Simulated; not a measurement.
The calculation used DFT PBE, scalar-relativistic, plane waves, PAW. All cells share a 420 eV cutoff and Γ-centred k meshes spaced at most about 0.3 Å⁻¹ (about 0.25 or finer for metals, 2π included). No spin polarisation.

Each guess is relaxed in cell and atoms at zero pressure, on a coarse mesh first where it starts far from rest and then on a converged one. The steps can't lower the symmetry of the start, but it can rise. Energies are static (0 K, no zero-point motion).

Two unrelaxed guesses for Si4PI:

A.

```
CELL_PARAMETERS angstrom
0.00000 3.86724 3.86724
3.86724 0.00000 3.86724
3.86724 3.86724 0.00000
ATOMIC_POSITIONS crystal
Si 0.12380 0.62540 0.62540
Si 0.62540 0.62540 0.62540
Si 0.62540 0.12380 0.62540
Si 0.62540 0.62540 0.12380
P 0.00000 0.00000 0.00000
I 0.25000 0.25000 0.25000
```

B.

```
CELL_PARAMETERS angstrom
4.73186 0.00000 0.00000
0.00000 4.73186 0.00000
0.00000 0.00000 6.75260
ATOMIC_POSITIONS crystal
Si 0.50000 0.00000 0.76288
Si 0.00000 0.50000 0.23712
Si 0.50000 0.00000 0.23712
Si 0.00000 0.50000 0.76288
P 0.00000 0.00000 0.00000
I 0.50000 0.50000 0.50000
```

Question: Which guess leads to the lower structure, and by how much?

Answer: B ends lower, by 0.45 eV/atom. A: F-43m at 19.3 Å³/atom → F-43m at 18.3 Å³/atom; B: P4/mmm at 25.2 Å³/atom → P4/mmm at 20.2 Å³/atom. Counting P or Si atoms around I (for each partner element, those within 1.25 times its shortest distance or 1.15 times the sum of covalent radii, where it is the nearest in units of that sum or under 1.3; the shortest distance is added where it exceeds 1.18 times the sum of covalent radii), the end of A has I 12 from 3.2 Å and the end of B has I 8 from 3.5 Å. The end of B holds Si–Si nets (shortest 2.48 Å); in the end of A the shortest Si–Si distance is 2.65 Å, near bonding range too. End of A. Conventional cell: a = 7.605 Å. Around Si lie 6 Si at 2.65–2.72 Å, 3 P at 3.15 Å and 3 I at 3.16 Å; P has 12 Si at 3.15 Å and 4 I at 3.29 Å; I has 12 Si at 3.16 Å and 4 P at 3.29 Å. End of B. Conventional cell: a = 3.502 Å, c = 9.889 Å. Around Si lie 4 Si at 2.48 Å, 2 P at 2.63 Å and 2 I at 3.45 Å; P has 8 Si at 2.63 Å; I has 8 Si at 3.45 Å and 4 I at 3.50 Å.

Ends held by symmetry can be saddle points. Even the lowest of the cells shown lies +0.43 eV/atom against the elements. Spin–orbit coupling, which can matter for I, is left out. Some types were kept out of the candidates beforehand, so the set may lack a known form.
